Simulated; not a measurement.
**Relaxing Ta3N**

Computed with DFT PBE, scalar-relativistic, plane waves, PAW. Cutoff 420 eV, Γ-centred k mesh, Gaussian smearing, no spin polarisation in the final step.

The start puts Ta3N on the anti-BiF3 (D0_3) structure type (Fm-3m, No. 225), with N in place of Bi, Ta in place of F, at a guessed volume.

```xyz
4
Lattice="0.0000 3.1765 3.1765 3.1765 0.0000 3.1765 3.1765 3.1765 0.0000" Properties=species:S:1:pos:R:3 pbc="T T T"
Ta    3.1765    3.1765    3.1765
Ta    1.5882    1.5882    1.5882
Ta    4.7647    4.7647    4.7647
N     0.0000    0.0000    0.0000
```

Cell and atoms relax at zero pressure; the relaxation can't lower the symmetry of the start. After a coarse first stage the cell is made exact in the group found at 0.06 Å.

Formation energies are uncorrected and refer to the elements' standard structures at the same level (N₂ as a molecule).

Task: Describe the relaxed structure.

Result: It keeps Fm-3m (No. 225). The result has the BiF3 (D0_3) structure. Conventional cell: a = 6.304 Å. Around Ta on Wyckoff site b (1 atom of the primitive cell) lie 8 Ta at 2.73 Å and 6 N at 3.15 Å; Ta on Wyckoff site c (2 atoms of the primitive cell) has 4 N at 2.73 Å, 4 Ta at 2.73 Å and 6 Ta at 3.15 Å; N has 8 Ta at 2.73 Å and 6 Ta at 3.15 Å.

Space group Fm-3m (No. 225). a = 6.304 Å, b = 6.304 Å, c = 6.304 Å, α = 90.00°, β = 90.00°, γ = 90.00°
```json
{"atom": "Ta", "site": "4b", "symmetry": "m-3m", "x": "0.5000", "y": "0.0000", "z": "0.0000"}
{"atom": "Ta", "site": "8c", "symmetry": "-43m", "x": "0.2500", "y": "0.7500", "z": "0.7500"}
{"atom": "N", "site": "4a", "symmetry": "m-3m", "x": "0.0000", "y": "0.0000", "z": "0.0000"}
```

Task: What are its volume, energy, density and gap?

Result: The volume per atom is 15.66 Å³ and the density is 14.76 g/cm³. The energy over the elements is 1.09 eV/atom and the gap on the 12×12×12 mesh is 0 eV (a metal).

The final run used a 12×12×12 mesh on its 4-atom cell and 0.10 eV smearing. The k mesh leaves about 4 meV/atom of noise in metals. Spin–orbit coupling is left out. Symmetry constrained the relaxation, so the result can be a saddle point.

Cost: 3 runs of about 0.35 core-minutes in all, on Intel Xeon 6975P-C (Granite Rapids) (shared hosts).